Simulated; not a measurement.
# Silicon, diamond under PBE: how the plane-wave cutoff moves the result, part 2 of 2

Aim: find which plane-wave cutoff is enough for energy and pressure. The geometry was relaxed under PBE beforehand and stays fixed; 9 values are run, from 150 to 800 eV. Wanted are the values from which on the energy stays within 10 and 1 meV/atom, and the pressure within 0.5 GPa, of the last run. Within the series other settings stay, but some runs also write fields, which adds to their time. Spin polarisation is left out.

DFT PBE, plane waves with PAW, scalar-relativistic. The steps go on from the part before.

### 6 Run at 300 eV

The run at 300 eV.

Input file input.yaml:

```yaml
crystal:
  lattice:
    - [0.0, 2.7354874751, 2.7354874751]
    - [2.7354874751, 0.0, 2.7354874751]
    - [2.7354874751, 2.7354874751, 0.0]
  atoms:
    - { symbol: Si, position: [0.5, 0.5, 0.5] }
    - { symbol: Si, position: [0.75, 0.75, 0.75] }
hamiltonian:
  xc: pbe
  pseudopotentials:
    kind: paw
    paw:
      Si: "pseudopotentials/Si.paw"
basis:
  ecutwfc: 300
  fft_grid_basis: typed
kpoints:
  mp_grid: { grid: [10, 10, 10], shift: [0, 0, 0] }
magnetization:
  spin_polarized: false
scf:
  occupations: { method: fermi_dirac, width: 0.05 }
  lower_state_search: "off"
output:
  stress: true
```

Launch:

```sh
$ dft run input.yaml --threads 1 --pin off --max-ram 3584MiB --backend cpu --events-out ev --progress --plain --runs-dir out
```

Log, cut to the lines that bear on the results:

```text
Warning: basis.ecutwfc = 300 eV is below the records' recommended 420 eV, and the density's cutoff is lower with it unless basis.ecutrho_ratio is high enough to keep the records' density cutoff: compare with a run at a higher cutoff
[...]
Pseudopotentials: kind: paw
Pseudopotential: Si, paw, valence charge 4, recommended cutoff 420 eV (normal), <dir>
Functional definition: PBE
[...]
Crystal: 2 atoms, lattice volume = 40.939 Å³
Basis set: ecut = 300 eV, 531 PW (Γ)
Bands: 8, of which v1, the nominal top of the filled ones, is band 4 counted from 1 (3 counted from 0)
Symmetry: 48 space group operations
Space group: Fd-3m (ITA 227), of the structure as read, at distance tolerance 3.4e-5 Å
k-points: 47 of 1000
[...]
SCF iter   1: F=—  HF=-1271.582793 eV  |F-HF|=—  |Δ(HF+E_count)|=         —  Δρ=1.59e-3  dr2=5.39e-4  ethr=1.77e-3  ⟨swp⟩=5.7  Hψ=3221  notcnv=0
[...]
SCF iter   6: F=-1271.583488 eV  HF=-1271.583488 eV  |F-HF|=9.09e-13  |Δ(HF+E_count)|=  9.55e-11  Δρ=1.43e-7  dr2=5.87e-12  ethr=2.02e-12  ⟨swp⟩=1.0  Hψ=1127  notcnv=0
[...]
SCF converged after 6 iterations
Free energy (F): -1271.583488 eV
[...]
E sigma→0 (E₀):  -1271.583480 eV
Entropy (-TS):   -0.000016 eV (-0.008 meV/atom)
Fermi energy:    6.297406 eV
[...]
--- Stress (GPa, compression-positive) ---
        0.041128      -0.000000       0.000000
        0.000000       0.041128      -0.000000
       -0.000000       0.000000       0.041128
  P = ⅓ Tr σ = 0.0411 GPa (0.411 kbar)
```

Wall time 1 s (1 thread of Intel Xeon Platinum 8259CL at 2.50GHz (Skylake/Cascade Lake), shared host); peak memory 0.44 GiB.

### 7 Run at 350 eV

The run at 350 eV.

Changes to input.yaml since step 6:

```diff
@@ -15,3 +15,3 @@
 basis:
-  ecutwfc: 300
+  ecutwfc: 350
   fft_grid_basis: typed
@@ -26 +26,5 @@
   stress: true
+  write_density: true
+  write_potential: true
+  elf: true
+  volumetric_format: npy
```

Launch:

```sh
$ dft run input.yaml --threads 1 --pin off --max-ram 3584MiB --backend cpu --events-out ev --progress --plain --runs-dir out
```

Log, cut to the lines that bear on the results:

```text
Warning: basis.ecutwfc = 350 eV is below the records' recommended 420 eV, and the density's cutoff is lower with it unless basis.ecutrho_ratio is high enough to keep the records' density cutoff: compare with a run at a higher cutoff
[...]
[... 3 set-up lines as earlier in the session ...]
[...]
Crystal: 2 atoms, lattice volume = 40.939 Å³
Basis set: ecut = 350 eV, 609 PW (Γ)
Bands: 8, of which v1, the nominal top of the filled ones, is band 4 counted from 1 (3 counted from 0)
[... 2 set-up lines as earlier in the session ...]
k-points: 47 of 1000
[...]
SCF iter   1: F=—  HF=-1271.611438 eV  |F-HF|=—  |Δ(HF+E_count)|=         —  Δρ=1.37e-3  dr2=4.79e-4  ethr=1.77e-3  ⟨swp⟩=5.8  Hψ=3283  notcnv=0
[...]
SCF iter   6: F=-1271.611892 eV  HF=-1271.611892 eV  |F-HF|=1.36e-12  |Δ(HF+E_count)|=  1.43e-10  Δρ=1.26e-7  dr2=4.82e-12  ethr=1.54e-12  ⟨swp⟩=3.8  Hψ=1606  notcnv=0
[...]
SCF converged after 6 iterations
Free energy (F): -1271.611892 eV
[...]
E sigma→0 (E₀):  -1271.611884 eV
Entropy (-TS):   -0.000016 eV (-0.008 meV/atom)
Fermi energy:    6.293614 eV
[...]
--- Stress (GPa, compression-positive) ---
       -0.021525      -0.000000      -0.000000
       -0.000000      -0.021525      -0.000000
        0.000000       0.000000      -0.021525
  P = ⅓ Tr σ = -0.0215 GPa (-0.215 kbar)
--- Band table (eV; the first three rows and the last of 47) ---
  k-point 0: bands = ["-5.8115", "5.9997", "5.9997", "5.9997", "8.5519", "8.5519", "8.5519", "9.1097"]
[...]
```

Wall time 1.4 s (1 thread of Intel Xeon Platinum 8259CL at 2.50GHz (Skylake/Cascade Lake), shared host); peak memory 0.46 GiB.

### 8 Run at 420 eV

The run at 420 eV.

Changes to input.yaml since step 7:

```diff
@@ -15,3 +15,3 @@
 basis:
-  ecutwfc: 350
+  ecutwfc: 420
   fft_grid_basis: typed
```

Launch:

```sh
$ dft run input.yaml --threads 1 --pin off --max-ram 3584MiB --backend cpu --events-out ev --progress --plain --runs-dir out
```

Log, cut to the lines that bear on the results:

```text
[...]
[... 3 set-up lines as earlier in the session ...]
[...]
Crystal: 2 atoms, lattice volume = 40.939 Å³
Basis set: ecut = 420 eV, 821 PW (Γ)
Bands: 8, of which v1, the nominal top of the filled ones, is band 4 counted from 1 (3 counted from 0)
[... 2 set-up lines as earlier in the session ...]
k-points: 47 of 1000
[...]
SCF iter   1: F=—  HF=-1271.619260 eV  |F-HF|=—  |Δ(HF+E_count)|=         —  Δρ=1.32e-3  dr2=4.69e-4  ethr=1.77e-3  ⟨swp⟩=5.9  Hψ=3299  notcnv=0
[...]
SCF iter   6: F=-1271.619664 eV  HF=-1271.619664 eV  |F-HF|=1.59e-12  |Δ(HF+E_count)|=  2.05e-10  Δρ=9.63e-8  dr2=2.85e-12  ethr=1.28e-12  ⟨swp⟩=4.0  Hψ=1631  notcnv=0
[...]
SCF converged after 6 iterations
Free energy (F): -1271.619664 eV
[...]
E sigma→0 (E₀):  -1271.619656 eV
Entropy (-TS):   -0.000016 eV (-0.008 meV/atom)
Fermi energy:    6.292790 eV
[...]
--- Stress (GPa, compression-positive) ---
       -0.035836      -0.000000       0.000000
       -0.000000      -0.035836      -0.000000
       -0.000000       0.000000      -0.035836
  P = ⅓ Tr σ = -0.0358 GPa (-0.358 kbar)
--- Band table (eV; the first three rows and the last of 47) ---
  k-point 0: bands = ["-5.8114", "5.9988", "5.9988", "5.9988", "8.5504", "8.5504", "8.5504", "9.1097"]
[...]
```

Wall time 2 s (1 thread of Intel Xeon Platinum 8259CL at 2.50GHz (Skylake/Cascade Lake), shared host); peak memory 0.48 GiB.

### 9 Run at 500 eV

The run at 500 eV.

Changes to input.yaml since step 8:

```diff
@@ -15,3 +15,3 @@
 basis:
-  ecutwfc: 420
+  ecutwfc: 500
   fft_grid_basis: typed
@@ -26,5 +26 @@
   stress: true
-  write_density: true
-  write_potential: true
-  elf: true
-  volumetric_format: npy
```

Launch:

```sh
$ dft run input.yaml --threads 1 --pin off --max-ram 3584MiB --backend cpu --events-out ev --progress --plain --runs-dir out
```

Log, cut to the lines that bear on the results:

```text
[...]
[... 3 set-up lines as earlier in the session ...]
[...]
Crystal: 2 atoms, lattice volume = 40.939 Å³
Basis set: ecut = 500 eV, 1037 PW (Γ)
Bands: 8, of which v1, the nominal top of the filled ones, is band 4 counted from 1 (3 counted from 0)
[... 2 set-up lines as earlier in the session ...]
k-points: 47 of 1000
[...]
SCF iter   1: F=—  HF=-1271.619565 eV  |F-HF|=—  |Δ(HF+E_count)|=         —  Δρ=1.32e-3  dr2=4.71e-4  ethr=1.77e-3  ⟨swp⟩=5.9  Hψ=3328  notcnv=0
[...]
SCF iter   6: F=-1271.619975 eV  HF=-1271.619975 eV  |F-HF|=9.09e-13  |Δ(HF+E_count)|=  2.00e-10  Δρ=9.76e-8  dr2=2.81e-12  ethr=1.23e-12  ⟨swp⟩=1.0  Hψ=1129  notcnv=0
[...]
SCF converged after 6 iterations
Free energy (F): -1271.619975 eV
[...]
E sigma→0 (E₀):  -1271.619967 eV
Entropy (-TS):   -0.000016 eV (-0.008 meV/atom)
Fermi energy:    6.292752 eV
[...]
--- Stress (GPa, compression-positive) ---
       -0.037769      -0.000000       0.000000
       -0.000000      -0.037769       0.000000
       -0.000000       0.000000      -0.037769
  P = ⅓ Tr σ = -0.0378 GPa (-0.378 kbar)
```

It took 2.1 s on 1 thread of Intel Xeon Platinum 8259CL at 2.50GHz (Skylake/Cascade Lake), shared host; peak memory 0.48 GiB.

### 10 Run at 600 eV

The run at 600 eV.

Changes to input.yaml since step 9:

```diff
@@ -15,3 +15,3 @@
 basis:
-  ecutwfc: 500
+  ecutwfc: 600
   fft_grid_basis: typed
```

Launch:

```sh
$ dft run input.yaml --threads 1 --pin off --max-ram 3584MiB --backend cpu --events-out ev --progress --plain --runs-dir out
```

Log, cut to the lines that bear on the results:

```text
[...]
[... 3 set-up lines as earlier in the session ...]
[...]
Crystal: 2 atoms, lattice volume = 40.939 Å³
Basis set: ecut = 600 eV, 1363 PW (Γ)
Bands: 8, of which v1, the nominal top of the filled ones, is band 4 counted from 1 (3 counted from 0)
[... 2 set-up lines as earlier in the session ...]
k-points: 47 of 1000
[...]
SCF iter   1: F=—  HF=-1271.619694 eV  |F-HF|=—  |Δ(HF+E_count)|=         —  Δρ=1.32e-3  dr2=4.70e-4  ethr=1.77e-3  ⟨swp⟩=6.0  Hψ=3349  notcnv=0
[...]
SCF iter   6: F=-1271.620100 eV  HF=-1271.620100 eV  |F-HF|=6.82e-13  |Δ(HF+E_count)|=  2.08e-10  Δρ=9.79e-8  dr2=2.91e-12  ethr=1.23e-12  ⟨swp⟩=1.0  Hψ=1129  notcnv=0
[...]
SCF converged after 6 iterations
Free energy (F): -1271.620100 eV
[...]
E sigma→0 (E₀):  -1271.620092 eV
Entropy (-TS):   -0.000016 eV (-0.008 meV/atom)
Fermi energy:    6.292706 eV
[...]
--- Stress (GPa, compression-positive) ---
       -0.038278       0.000000      -0.000000
        0.000000      -0.038278      -0.000000
        0.000000      -0.000000      -0.038278
  P = ⅓ Tr σ = -0.0383 GPa (-0.383 kbar)
```

Run time: 2.2 s. Hardware: 1 thread of Intel Xeon Platinum 8259CL at 2.50GHz (Skylake/Cascade Lake), shared host; peak memory 0.5 GiB.

### 11 Run at 800 eV

The run at 800 eV.

Changes to input.yaml since step 10:

```diff
@@ -15,3 +15,3 @@
 basis:
-  ecutwfc: 600
+  ecutwfc: 800
   fft_grid_basis: typed
```

Launch:

```sh
$ dft run input.yaml --threads 1 --pin off --max-ram 3584MiB --backend cpu --events-out ev --progress --plain --runs-dir out
```

Log, cut to the lines that bear on the results:

```text
[...]
[... 3 set-up lines as earlier in the session ...]
[...]
Crystal: 2 atoms, lattice volume = 40.939 Å³
Basis set: ecut = 800 eV, 2085 PW (Γ)
Bands: 8, of which v1, the nominal top of the filled ones, is band 4 counted from 1 (3 counted from 0)
[... 2 set-up lines as earlier in the session ...]
k-points: 47 of 1000
[...]
SCF iter   1: F=—  HF=-1271.619750 eV  |F-HF|=—  |Δ(HF+E_count)|=         —  Δρ=1.32e-3  dr2=4.69e-4  ethr=1.77e-3  ⟨swp⟩=5.9  Hψ=3339  notcnv=0
[...]
SCF iter   6: F=-1271.620169 eV  HF=-1271.620169 eV  |F-HF|=4.55e-13  |Δ(HF+E_count)|=  1.88e-10  Δρ=9.86e-8  dr2=2.89e-12  ethr=1.18e-12  ⟨swp⟩=1.0  Hψ=1131  notcnv=0
[...]
SCF converged after 6 iterations
Free energy (F): -1271.620169 eV
[...]
E sigma→0 (E₀):  -1271.620161 eV
Entropy (-TS):   -0.000016 eV (-0.008 meV/atom)
Fermi energy:    6.292682 eV
[...]
--- Stress (GPa, compression-positive) ---
       -0.038830       0.000000       0.000000
       -0.000000      -0.038830       0.000000
        0.000000      -0.000000      -0.038830
  P = ⅓ Tr σ = -0.0388 GPa (-0.388 kbar)
```

Run time: 3.5 s. Hardware: 1 thread of Intel Xeon Platinum 8259CL at 2.50GHz (Skylake/Cascade Lake), shared host; peak memory 0.53 GiB.

### 12 The series

Differences are taken from the run at 800 eV.

| cutoff (eV) | plane waves at Γ | E(σ → 0) (meV/atom) | P (GPa) | SCF cycles | CPU time |
| --- | --- | --- | --- | --- | --- |
| 150 | 169 | 280.45 | 2.50 | 6 | 0.7 s |
| 200 | 259 | 139.33 | 1.99 | 6 | 0.61 s |
| 250 | 339 | 53.97 | 0.13 | 6 | 0.78 s |
| 300 | 531 | 18.34 | 0.04 | 6 | 0.93 s |
| 350 | 609 | 4.14 | -0.02 | 6 | 1.4 s |
| 420 | 821 | 0.25 | -0.04 | 6 | 1.9 s |
| 500 | 1037 | 0.10 | -0.04 | 6 | 2 s |
| 600 | 1363 | 0.03 | -0.04 | 6 | 2.1 s |
| 800 | 2085 | 0.00 | -0.04 | 6 | 3.5 s |

### 13 Outcome

What follows sums up all 2 parts.

| quantity | value |
| --- | --- |
| E(σ → 0) stays within 10 meV/atom of 800 eV | from 350 eV on |
| E(σ → 0) stays within 1 meV/atom | from 420 eV on |
| pressure stays within 0.5 GPa | from 250 eV on |
| pressure at 800 eV | -0.04 GPa |
| CPU time, dearest over cheapest | 5.7 |
| run at the usual settings (mesh 9×9×9 against the series' 10×10×10, 420 eV) | +0.7 meV/atom from 800 eV, -0.03 GPa |

What this shows: The far end, 150 eV, lies +280.5 meV/atom and +2.5 GPa from the yardstick. Each step up in cutoff lowers the energy. Total energies within 1 meV/atom need 420 eV; differences between like structures often settle sooner.
